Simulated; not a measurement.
Input

```yaml
crystal:
  lattice:
    - [6.0756993416, 0.0, 0.0]
    - [0.0, 6.0756993416, 0.0]
    - [0.0, 0.0, 6.0756993416]
  atoms:
    - { symbol: Sn, position: [0.0, 0.0, 0.0] }
    - { symbol: Sn, position: [0.5, 0.5, 0.5] }
    - { symbol: Sn, position: [0.25, 0.0, 0.5] }
    - { symbol: Sn, position: [0.75, 0.0, 0.5] }
    - { symbol: Sn, position: [0.5, 0.25, 0.0] }
    - { symbol: Sn, position: [0.5, 0.75, 0.0] }
    - { symbol: Sn, position: [0.0, 0.5, 0.25] }
    - { symbol: Sn, position: [0.0, 0.5, 0.75] }
hamiltonian:
  xc: rpbe
  pseudopotentials:
    kind: paw
    paw:
      Sn: "pseudopotentials/Sn.paw"
basis:
  ecutwfc: 420
  fft_grid_basis: typed
kpoints:
  mp_grid: { grid: [4, 4, 4], shift: [0, 0, 0] }
magnetization:
  spin_polarized: false
scf:
  occupations: { method: fermi_dirac, width: 0.1 }
relax:
  max_steps: 60
  f_tol: 0.01
  cell: {}
```

and its output:

```
Engine: dft, aarch64-unknown-linux-gnu
Pseudopotentials: kind: paw
Pseudopotential: Sn, paw, valence charge 14, recommended cutoff 420 eV (normal) 
Functional definition: RPBE
  parameter kappa = 0.804
  parameter beta = 0.06672455060314922
  exchange = rpbe_x(kappa = kappa, mu = beta*pi^2/3)
  correlation = pbe_c(beta = beta)
Crystal: 8 atoms, lattice volume = 224.279 Å³
Basis set: ecut = 420 eV, 4385 PW (Γ), exchange–correlation on 90×90×90 points (8 copies of the dense FFT grid, shifted against one another)
Bands: 68, of which v1, the nominal top of the filled ones, is band 56 counted from 1 (55 counted from 0)
Symmetry: 48 space group operations
Space group: Pm-3n (ITA 223), of the structure as read, at distance tolerance 6.1e-5 Å
k-points: 10 of 64
Non-local potential: Sn, projectors of the file, l = 0: 2, l = 1: 2, l = 2: 2, l = 3: 2
PAW form: soft (Blöchl's): semilocal exchange-correlation on the pseudo side does not see the compensation charge
PAW frozen core: Sn, regenerated for the run's functional, and the local potential with it (the file was generated under x = pbe(κ = 0.804, μ = 0.2195149727645171), c = pbe(β = 0.06672455060314922))
PAW one-centre angular grid: Sn, 590 points (default); XC on 64 Gauss nodes
Initial density: superposition of atomic densities (neutral atoms: chi_scale 0, normalization atom), corrected by the library's trained network
Initial wavefunctions: pseudopotential atomic-orbital guess
Functional: x = rpbe, c = pbe(β = 0.06672455060314922)
SCF iter   1: F=—  HF=-48260.994846 eV  |F-HF|=—  |Δ(HF+E_count)|=         —  Δρ=2.49e-3  dr2=7.69e-3  ethr=1.77e-3  ⟨swp⟩=7.6  Hψ=2708  notcnv=0
SCF iter   2: F=—  HF=-48260.985613 eV  |F-HF|=—  |Δ(HF+E_count)|=   9.23e-3  Δρ=7.32e-4  dr2=6.52e-4  ethr=6.86e-6  ⟨swp⟩=2.0  Hψ=1346  notcnv=0
SCF iter   3: F=—  HF=-48260.985810 eV  |F-HF|=—  |Δ(HF+E_count)|=   1.97e-4  Δρ=3.44e-4  dr2=1.72e-4  ethr=5.82e-7  ⟨swp⟩=2.8  Hψ=1255  notcnv=0
SCF iter   4: F=—  HF=-48260.985897 eV  |F-HF|=—  |Δ(HF+E_count)|=   8.68e-5  Δρ=7.86e-5  dr2=1.21e-5  ethr=1.54e-7  ⟨swp⟩=3.0  Hψ=1303  notcnv=0
SCF iter   5: F=—  HF=-48260.985875 eV  |F-HF|=—  |Δ(HF+E_count)|=   2.23e-5  Δρ=1.55e-5  dr2=7.49e-7  ethr=1.08e-8  ⟨swp⟩=2.0  Hψ=1230  notcnv=0
SCF iter   6: F=-48260.985874 eV  HF=-48260.985874 eV  |F-HF|=5.23e-8  |Δ(HF+E_count)|=   1.24e-7  Δρ=7.19e-6  dr2=5.95e-8  ethr=8.93e-11  ⟨swp⟩=5.0  Hψ=2557  notcnv=0
SCF 1 converged in 6 iterations: F = -48260.985874 eV  dr2 = 5.95e-8
relax step   1: F+E_penalty+E_count = -48260.98587444 eV  Δ(F+E_penalty+E_count) = +0.000e0 eV  max|allowed force component| = 1.128e-17 eV/Å  Δτ_max = 0.0000 Å  P = +2.481 GPa  Ω = 224.279 Å³  (6 SCF iters, dr2 threshold 1.00e-7 eV, accepted)
...
SCF iter   2: F=—  HF=-48261.081628 eV  |F-HF|=—  |Δ(HF+E_count)|=   1.87e-5  Δρ=3.04e-5  dr2=3.48e-7  ethr=1.41e-9  ⟨swp⟩=2.0  Hψ=1243  notcnv=0
SCF iter   3: F=—  HF=-48261.081629 eV  |F-HF|=—  |Δ(HF+E_count)|=   1.11e-6  Δρ=8.58e-6  dr2=4.77e-8  ethr=3.11e-10  ⟨swp⟩=2.0  Hψ=1244  notcnv=0
SCF iter   4: F=—  HF=-48261.081629 eV  |F-HF|=—  |Δ(HF+E_count)|=   9.09e-8  Δρ=8.86e-7  dr2=9.44e-10  ethr=4.26e-11  ⟨swp⟩=3.0  Hψ=1394  notcnv=0
SCF iter   5: F=-48261.081629 eV  HF=-48261.081629 eV  |F-HF|=1.46e-11  |Δ(HF+E_count)|=  2.91e-10  Δρ=1.46e-7  dr2=4.91e-11  ethr=1.00e-12  ⟨swp⟩=5.1  Hψ=2575  notcnv=0
SCF 4 converged in 5 iterations: F = -48261.081629 eV  dr2 = 4.91e-11
relax step   4: F+E_penalty+E_count = -48261.08162889 eV  Δ(F+E_penalty+E_count) = -2.680e-3 eV  max|allowed force component| = 3.260e-17 eV/Å  Δτ_max = 0.0000 Å  P = -0.047 GPa  Ω = 237.611 Å³  stress off target by 4.67e-2 GPa  SCF on the basis re-selected at this cell (its energy is not comparable with the rows above)  (5 SCF iters)
basis re-selected at this cell: Δ(F+E_penalty+E_count) = -2.680e-3 eV, ΔP = -0.004 GPa vs the last step (what re-selecting the basis moved, of the pressure what is left beyond the Pulay correction that the steps carried, after the strain that the cell walked since its last selection, with what the two solves' SCF thresholds leave and, on support functions, any second-order correction that the steps lacked; it is no measure of the basis error at this ecutwfc). This SCF's stress stands 4.67e-2 GPa from its target on what of the cell is left free (relax.cell.stress_tol is 5.00e-2 GPa) and its largest allowed force component is 3.26e-17 eV/Å (relax.f_tol is 1.00e-2 eV/Å): within both
SCF converged after 5 iterations
Free energy (F): -48261.081629 eV
Harris-Foulkes:  -48261.081629 eV  (|F-HF|=1.46e-11)
Internal energy: -48260.872824 eV  (E = F + TS)
E sigma→0 (E₀):  -48260.977226 eV
Entropy (-TS):   -0.208805 eV (-26.101 meV/atom)
Fermi energy:    9.760860 eV
--- Per-component energies (eV) ---
  E_band       = -771.212845
  E_kinetic    = 1477.747496
  E_local      = -7118.827334  (includes V_loc(G=0)·N_el)
  E_nonlocal   = -267.985938
  E_hartree    = 4357.873586
  E_xc         = -3064.638471
  E_vxc        = -759.830054  (∫ρ·V_xc dr)
  E_paw        = -33140.271889  (= ΣΔE_a)
  E_vpaw       = -2818.064781  (= ΣTr[D̂ρ^β])
  E_aug_tail   = -0.000003  (compensation charges beyond the density's cutoff)
  E_ewald      = -10504.980489
  E_core_change = 0.210219  (= ΣΔE_core)
  E_smearing   = -0.208805  (= −TS)
  E_closure    = -0.000000  (closes the sum)
  Σ components = -48261.081629   (vs F -48261.081629, Δ=0.00e0)
--- Forces (eV/Å), atoms counted from 1 ---
  atom   1  Sn     0.00000000    -0.00000000    -0.00000000
  atom   2  Sn     0.00000000     0.00000000     0.00000000
  atom   3  Sn     0.00000000    -0.00000000    -0.00000000
  atom   4  Sn    -0.00000000     0.00000000     0.00000000
  atom   5  Sn    -0.00000000     0.00000000     0.00000000
  atom   6  Sn     0.00000000    -0.00000000    -0.00000000
  atom   7  Sn    -0.00000000    -0.00000000    -0.00000000
  atom   8  Sn     0.00000000     0.00000000     0.00000000
  max |Σ_I F_I| component: 2.89e-18 eV/Å
--- Stress (GPa, compression-positive) ---
       -0.046748       0.000000      -0.000000
        0.000000      -0.046748       0.000000
       -0.000000       0.000000      -0.046748
  P = ⅓ Tr σ = -0.0467 GPa (-0.467 kbar)
--- Relaxed structure (3 steps of the walk, 3 accepted, 1 SCFs on fresh bases) ---
  F+E_penalty+E_count = -48261.08162889 eV   max|allowed force component| = 3.260e-17 eV/Å   (the final SCF, on the basis selected at the relaxed cell)
  cell:  # Å, volume = 237.6107 Å³
    - [6.19377332912293, -7.763905088311045e-34, 0.0]
    - [-1.0331811680827358e-33, 6.19377332912293, 2.5679065925163143e-34]
    - [-5.135813185032629e-34, 2.5679065925163143e-34, 6.19377332912293]
  atoms:
    - { symbol: Sn, position: [6.835075616976407e-35, 1.3979710818055009e-34, -4.878659045450551e-35] }
    - { symbol: Sn, position: [0.5, 0.5, 0.5] }
    - { symbol: Sn, position: [0.25, -2.329951803009167e-34, 0.5] }
    - { symbol: Sn, position: [0.75, -2.6469408171298127e-34, 0.5] }
    - { symbol: Sn, position: [0.5, 0.25, -1.3785720145350967e-35] }
    - { symbol: Sn, position: [0.5, 0.75, -1.3785720145350967e-35] }
    - { symbol: Sn, position: [1.8325927378849788e-34, 0.5, 0.25] }
    - { symbol: Sn, position: [1.8325927378849788e-34, 0.5, 0.75] }
```

Command:

```sh
dft run input.yaml --threads 4 --pin off --max-ram 8192MiB --backend cpu --events-out ev --progress --plain --runs-dir out
```

On 4 threads of Arm Neoverse V2 (shared host) this took about 7.5 s of wall time and 29 s of CPU time, with 0.73 GiB at the peak.
